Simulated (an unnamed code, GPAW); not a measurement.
# BeZn$_{3}$Se$_{4}$ with GLLB-SC from a Python script

These are simulated results from GPAW 26.7.0, not measurements. The cell was built from a prototype and was relaxed with r2SCAN in plane waves (unnamed code). It may be hypothetical. All runs are without spin polarisation.

It is cubic, P-43m (No. 215); conventional cell a = 5.540 Å, 21.25 Å³ an atom. Be is surrounded by 4 Se at 2.27 Å; Se is surrounded by 1 Be at 2.27 Å and 3 Zn at 2.44 Å; Zn is surrounded by 4 Se at 2.44 Å.

GLLB-SC is a model potential. Its fundamental gap is the Kohn-Sham gap plus a derivative discontinuity, which the script evaluates at the band edges among the listed k points. Its total energy isn't variational and serves nothing here.

Input script:

```python
import json
from ase import Atoms
from gpaw import GPAW, PW, FermiDirac

atoms = Atoms(['Be', 'Se', 'Zn', 'Se', 'Zn', 'Se', 'Zn', 'Se'],
              cell=[[5.53978069, 0.0, 0.0], [0.0, 5.53978069, 0.0], [0.0, 0.0, 5.53978069]],
              scaled_positions=[[0.0, 0.0, 0.0], [0.236777282, 0.236777282, 0.236777282], [0.5, 0.5, 0.0], [0.763222718, 0.763222718, 0.236777282], [0.5, 0.0, 0.5], [0.763222718, 0.236777282, 0.763222718], [0.0, 0.5, 0.5], [0.236777282, 0.763222718, 0.763222718]],
              pbc=True)
calc = GPAW(mode=PW(400), xc='GLLBSC', kpts={'size': (4, 4, 4), 'gamma': True},
            occupations=FermiDirac(0.02), maxiter=100, legacy_gpaw=True, txt='gpaw.txt')
atoms.calc = calc
res = {'energy': atoms.get_potential_energy(force_consistent=True)}
res['electrons'] = calc.get_number_of_electrons()
res['k'] = calc.get_ibz_k_points().tolist()
res['levels'] = [calc.get_eigenvalues(kpt=i).tolist() for i in range(len(res['k']))]
points = [[0.0, 0.0, 0.0], [0.0, 0.5, 0.0], [0.5, 0.5, 0.0], [0.5, 0.5, 0.5]]
bands = calc.fixed_density(kpts=points, symmetry='off', nbands=round(res['electrons']) // 2 + 6, convergence={'bands': -2}, txt='bands.txt')
res['points'] = [bands.get_eigenvalues(kpt=i).tolist() for i in range(len(points))]
homo, lumo = bands.get_homo_lumo()
potential = calc.hamiltonian.xc.response.calculate_discontinuity_potential(homo, lumo)
res['discontinuity'] = bands.hamiltonian.xc.response.calculate_discontinuity(potential)
json.dump(res, open('results.json', 'w'))
print('free energy (eV):', round(res['energy'], 5))
```

Command: `python run.py`.

The log gpaw.txt, trimmed of paths, versions and times, then the last line on the terminal. An iter line gives the energy in eV and the logarithms of the changes of orbitals (plane waves alone) and density (c: converged):

```
___ ___ ___ _ _ _
 |   |   |_  | | | |

 | | | | | . | | | |

 |__ |  _|___|_____|  26.7.0
 |___|_|

Input parameters:
  kpts: {gamma: True,
         size: (4, 4, 4)}
  maxiter: 100
  mode: {ecut: 400.0,
         name: pw}
  occupations: {fixmagmom: False,
                name: fermi-dirac,
                width: 0.02}
  xc: GLLBSC

System changes: positions, numbers, cell, pbc, initial_charges, initial_magmoms

Initialize ...

species:
  Be:
    name:    Beryllium
    Z:       4.0
    valence: 2
    core:    2
    charge:  0.0  # [|e|]
    compensation charges:
      type: gauss
      rc: 0.25  # [Å]
      lmax: 2
    cutoffs:
      filter: 1.42  # [Å]
      core: 1.84  # [Å]
    projectors
    | kind |    occ | energy [eV] | rcut [Å] |

    |------|--------|-------------|----------|

    |   2s |  2.000 |      -8.330 |    0.794 |

    |   2p |  0.000 |      -4.422 |    0.794 |

    |    s |        |      18.882 |    0.794 |

    Using partial waves for Be as LCAO basis

  Se:
    name:    Selenium
    Z:       34.0
    valence: 6
    core:    28
    charge:  0.0  # [|e|]
    compensation charges:
      type: gauss
      rc: 0.27  # [Å]
      lmax: 2
    cutoffs:
      filter: 1.77  # [Å]
      core: 2.61  # [Å]
    projectors
    | kind |    occ | energy [eV] | rcut [Å] |

    |------|--------|-------------|----------|

    |   4s |  2.000 |     -19.929 |    0.847 |

    |   4p |  4.000 |      -9.440 |    1.005 |

    |    s |        |       7.282 |    0.847 |

    |    p |        |      17.771 |    1.005 |

    |    d |        |       0.000 |    0.847 |

    Using partial waves for Se as LCAO basis

  Zn:
    name:    Zinc
    Z:       30.0
    valence: 12
    core:    18
    charge:  0.0  # [|e|]
    compensation charges:
      type: gauss
      rc: 0.37  # [Å]
      lmax: 2
    cutoffs:
      filter: 2.14  # [Å]
      core: 2.23  # [Å]
    projectors
    | kind |    occ | energy [eV] | rcut [Å] |

    |------|--------|-------------|----------|

    |   4s |  2.000 |      -8.797 |    1.286 |

    |   4p |  0.000 |      -3.452 |    1.270 |

    |   3d | 10.000 |     -13.837 |    1.180 |

    |    s |        |      18.415 |    1.286 |

    |    p |        |      23.759 |    1.270 |

    |    d |        |      13.374 |    1.180 |

    Using partial waves for Zn as LCAO basis

Reference energy: -411092.811948  # eV

Spin-paired calculation

Convergence criteria:
 Maximum [total energy] change in last 3 cyles: 0.0005 eV / valence electron
 Maximum integral of absolute [dens]ity change: 0.0001 electrons / valence electron
 Maximum integral of absolute [eigenst]ate change: 4e-08 eV^2 / valence electron
 Maximum number of scf [iter]ations: 100
 (Square brackets indicate name in SCF output, whereas a 'c' in
 the SCF output indicates the quantity has converged.)

Symmetries present (total): 24

  ( 1  0  0)  ( 1  0  0)  ( 1  0  0)  ( 1  0  0)  ( 0  1  0)  ( 0  1  0)
  ( 0  1  0)  ( 0  0  1)  ( 0  0 -1)  ( 0 -1  0)  ( 1  0  0)  ( 0  0  1)
  ( 0  0  1)  ( 0  1  0)  ( 0 -1  0)  ( 0  0 -1)  ( 0  0  1)  ( 1  0  0)

  ( 0  1  0)  ( 0  1  0)  ( 0  0  1)  ( 0  0  1)  ( 0  0  1)  ( 0  0  1)
  ( 0  0 -1)  (-1  0  0)  ( 1  0  0)  ( 0  1  0)  ( 0 -1  0)  (-1  0  0)
[... 11 lines left out ...]
10 k-points in the irreducible part of the Brillouin zone
       k-points in crystal coordinates                weights
   0:     0.00000000    0.00000000    0.00000000          1/64
   1:     0.25000000    0.00000000    0.00000000          6/64
   2:     0.25000000    0.25000000    0.00000000         12/64
   3:     0.25000000    0.25000000    0.25000000          8/64
   4:     0.50000000    0.00000000    0.00000000          3/64
   5:     0.50000000    0.25000000    0.00000000         12/64
   6:     0.50000000    0.25000000    0.25000000         12/64
   7:     0.50000000    0.50000000    0.00000000          3/64
   8:     0.50000000    0.50000000    0.25000000          6/64
   9:     0.50000000    0.50000000    0.50000000          1/64

Wave functions: Plane wave expansion
  Cutoff energy: 400.000 eV
  Number of coefficients (min, max): 3063, 3136
  Pulay-stress correction: 0.000000 eV/Ang^3 (de/decut=0.000000)
  Using FFTW library
  ScaLapack parameters: grid=1x1, blocksize=None
  Wavefunction extrapolation:
    Improved wavefunction reuse through dual PAW basis

Occupation numbers: Fermi-Dirac:
  width: 0.0200  # eV

Eigensolver
   Davidson(niter=2)

Densities:
  Coarse grid: 27*27*27 grid
  Fine grid: 54*54*54 grid
  Total Charge: 0.000000

Density mixing:
  Method: separate
  Backend: msr1
  Linear mixing parameter: 0.05
  old densities: 10
  Width of damping distribution: 1.1
  Damping of long wavelength oscillations: 20

Hamiltonian:
  XC and Coulomb potentials evaluated on a 54*54*54 grid
  Using the GLLBSC Exchange-Correlation functional
  External potential:
    NoExternalPotential

XC parameters: GLLBSC functional being used consists of
  -----------------------------------------------------------------------
  | Weight | Module     | Description                                   |

  -----------------------------------------------------------------------
  |  1.000 | SCREENING  | GGA_X_PBE_SOL with 2 nearest neighbor stencil |

  |  1.000 | RESPONSE   | eps=0.0500 eV                                 |

  |  1.000 | XC         | GGA_C_PBE_SOL with 2 nearest neighbor stencil |

  -----------------------------------------------------------------------

Total number of cores used: 1

Number of atoms: 8
Number of atomic orbitals: 47
Number of bands in calculation: 42
Number of valence electrons: 62
Bands to converge: occupied

... initialized

Initializing position-dependent things.

Density initialized from atomic densities
Creating initial wave functions:
  42 bands from LCAO basis set

    .-------------.
   /|             |

  / |  Se         |

 *  |             |

 |  |       Se    |

 | Zn             |

 |  |   Zn    Se  |

 |  .-------------.
 | / Se  Zn      /
 |/             /
 Be------------*
Positions:
   0 Be     0.000000    0.000000    0.000000    ( 0.0000,  0.0000,  0.0000)
   1 Se     1.311694    1.311694    1.311694    ( 0.0000,  0.0000,  0.0000)
   2 Zn     2.769890    2.769890    0.000000    ( 0.0000,  0.0000,  0.0000)
   3 Se     4.228086    4.228086    1.311694    ( 0.0000,  0.0000,  0.0000)
   4 Zn     2.769890    0.000000    2.769890    ( 0.0000,  0.0000,  0.0000)
   5 Se     4.228086    1.311694    4.228086    ( 0.0000,  0.0000,  0.0000)
   6 Zn     0.000000    2.769890    2.769890    ( 0.0000,  0.0000,  0.0000)
   7 Se     1.311694    4.228086    4.228086    ( 0.0000,  0.0000,  0.0000)

Unit cell:
           periodic     x           y           z      points  spacing
  1. axis:    yes    5.539781    0.000000    0.000000    27     0.2052
  2. axis:    yes    0.000000    5.539781    0.000000    27     0.2052
  3. axis:    yes    0.000000    0.000000    5.539781    27     0.2052

  Lengths:   5.539781   5.539781   5.539781
  Angles:   90.000000  90.000000  90.000000

Effective grid spacing dv^(1/3) = 0.2052

iter:   1   -29.593089
iter:   2   -31.141884   -0.99  -1.25
iter:   3   -28.624230   -1.87  -1.11
iter:   4   -28.100633   -1.48  -1.51
iter:   5   -28.103490   -3.10  -1.43
iter:   6   -28.150098   -3.98  -1.35
iter:   7   -27.873630   -2.32  -1.18
iter:   8   -27.825021   -3.45  -1.44
iter:   9   -27.908938   -3.23  -1.47
iter:  10   -28.390273   -2.36  -1.56
iter:  11   -28.369415   -3.65  -2.27
iter:  12   -28.353868   -4.10  -2.35
iter:  13   -28.508990   -3.72  -2.26
iter:  14   -28.508466   -5.05  -3.56
iter:  15   -28.507882c  -6.29  -3.99
iter:  16   -28.506322c  -7.33  -4.44c
iter:  17   -28.506074c  -8.04c -4.80c

Converged after 17 iterations.

Energy contributions relative to reference atoms: (reference = -411092.811948)

Kinetic:       +200.402752
Potential:     -183.028609
External:        +0.000000
XC:             -46.999313
Entropy (-ST):   -0.000000
Local:           +1.119096
SIC:             +0.000000
--------------------------
Free energy:    -28.506074
Extrapolated:   -28.506074

GLLBSC response reference energy: 2.79808 eV (from HOMO)

Showing only first 2 kpts
 Kpt  Band  Eigenvalues  Occupancy
  0    29      2.79812    2.00000
  0    30      2.79812    2.00000
  0    31      5.03648    0.00000
  0    32      6.11510    0.00000

  1    29      2.41783    2.00000
  1    30      2.41783    2.00000
  1    31      6.17101    0.00000
  1    32      6.41107    0.00000

Fermi level: 4.03843

Gap: 2.238 eV
Transition (v -> c):
  (s=0, k=0, n=30, [0.00, 0.00, 0.00]) -> (s=0, k=0, n=31, [0.00, 0.00, 0.00])
No difference between direct/indirect transitions

free energy (eV): -28.50607
```

The gap in the log is over the mesh alone; results.json adds the listed points. GLLB-SC gives a gap of 3.12 eV (2.238 eV Kohn-Sham over the listed points plus 0.881 eV discontinuity). On the same cell, plane-wave PBE (unnamed code, 6×6×6 k points and the special points) gives a gap of 1.89 eV and r2SCAN a gap of 2.48 eV; on shared hosts these took about 22 and 46 core-seconds on the 8-atom cell. Semilocal gaps usually lie below measured ones.

Spin-orbit coupling is left out.
